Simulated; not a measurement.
# BaCeO3 (perovskite): a single-point run

The task is a single-point run on BaCeO3 (perovskite). The structure is shown as the input types it.

Computed with an electronic-structure code (DFT PBE, scalar-relativistic, plane waves, PAW, unless a step's input says otherwise).

## Step 1: Starting point

It takes space group Pm-3m (No. 221, cubic). The conventional cell has a = 4.469 Å, b = 4.469 Å, c = 4.469 Å, α = 90.00°, β = 90.00°, γ = 90.00°. Around Ba (site symmetry m-3m) lie 12 O at 3.16 Å. Around Ce (site symmetry m-3m) lie 6 O at 2.23 Å. O (site symmetry 4/mmm) is surrounded by 2 Ce at 2.23 Å and 4 Ba at 3.16 Å.

Coordinates:

```
CELL_PARAMETERS angstrom
4.46882 0.00000 0.00000
0.00000 4.46882 0.00000
0.00000 0.00000 4.46882
ATOMIC_POSITIONS crystal
Ba 0.00000 0.00000 0.00000
Ce 0.50000 0.50000 0.50000
O 0.00000 0.50000 0.50000
O 0.50000 0.50000 0.00000
O 0.50000 0.00000 0.50000
```

## Step 2: The calculation

Input file input.yaml:

```yaml
crystal:
  lattice:
    - [4.4688215671, 0.0, 0.0]
    - [0.0, 4.4688215671, 0.0]
    - [0.0, 0.0, 4.4688215671]
  atoms:
    - { symbol: Ba, position: [0.0, 0.0, 0.0] }
    - { symbol: Ce, position: [0.5, 0.5, 0.5] }
    - { symbol: O, position: [0.0, 0.5, 0.5] }
    - { symbol: O, position: [0.5, 0.5, 0.0] }
    - { symbol: O, position: [0.5, 0.0, 0.5] }
basis:
  ecutwfc: 420
  ecutrho_ratio: 4
kpoints:
  mp_grid: { grid: [6, 6, 6] }
hamiltonian:
  xc: pbe
scf:
  occupations: { method: fermi_dirac, width: 1.0 }
  max_iter: 60
output:
  forces: true
  stress: true
```

Launch:

```sh
$ dft run input.yaml --threads 4 --pin off --max-ram 8192MiB --backend cpu --events-out ev --progress --plain --runs-dir out
```

Q: Will this input give a usable result? If not, why, and what should change?

The program finished normally. That alone doesn't make the input a sound one.

In the input, scf.occupations.method is fermi_dirac; scf.occupations.width is 1.0. The width is far wider than usual, so occupations near the Fermi level are blurred and the entropy term grows. A Fermi-Dirac width of 1 eV is an electron temperature of 11600 K.

To check: set scf.occupations.method to gaussian and scf.occupations.width to 0.05.

Run time: one of the runs behind this, the PBE single point (5 atoms in its input), took 2.2 s of wall time on 4 threads of AMD EPYC (Zen 3), with a peak memory of 0.45 GiB. The host was shared, and the program was a development build.
